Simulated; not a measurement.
## What a trial cell of CaSi relaxes into

These are results of an electronic-structure code, DFT PBE, scalar-relativistic, plane waves, PAW, not measurements. Cutoff 420 eV, Γ-centred k mesh, Gaussian smearing, no spin polarisation in the final step.

CaSi was placed on the nickel arsenide structure type (P6_3/mmc, No. 194), with Ca in place of Ni, Si in place of As, at a guessed volume.

```xyz
4
Lattice="4.2220 0.0000 0.0000 -2.1110 3.6564 0.0000 0.0000 0.0000 6.0314" Properties=species:S:1:pos:R:3 pbc="T T T"
Ca    0.0000    0.0000    0.0000
Ca    0.0000    0.0000    3.0157
Si    0.0000    2.4376    1.5079
Si    2.1110    1.2188    4.5236
```

Cell and atoms relax at zero pressure; the relaxation can't lower the symmetry of the start. After a coarse first stage the cell is made exact in the group found at 0.06 Å.

Formation energies are uncorrected and refer to the elements' standard structures at the same level.

What does it relax into?

It keeps P6_3/mmc (No. 194), but not the shape of the type it started on. Conventional cell: a = 3.589 Å, c = 9.053 Å. Ca has 6 Si at 3.07 Å and 6 Ca at 3.59 Å; Si has 6 Ca at 3.07 Å and 6 Si at 3.59 Å.

```
Ca Si
1.0
     3.58854    0.00000    0.00000
    -1.79427    3.10777    0.00000
     0.00000    0.00000    9.05287
Ca Si
2 2
Direct
  0.00000 0.00000 0.00000
  0.00000 0.00000 0.50000
  0.33333 0.66667 0.25000
  0.66667 0.33333 0.75000
```

What are its volume, energy, density and gap?

The volume per atom is 25.24 Å³, the density is 2.24 g/cm³ and the energy over the elements is -0.04 eV/atom. The gap on the 12×12×6 mesh is 0 eV (a metal).

The final run used a 12×12×6 mesh on its 4-atom cell and 0.10 eV smearing. For metals, differences of a few meV/atom aren't resolved. A later test with randomly moved atoms lowered the energy by 358 meV/atom on a coarse mesh, so it isn't stable against such moves and is likely a saddle point held by symmetry.

Cost: 6 runs of about 12 core-minutes in all, on Intel Xeon Platinum 8259CL (Skylake/Cascade Lake) (shared hosts).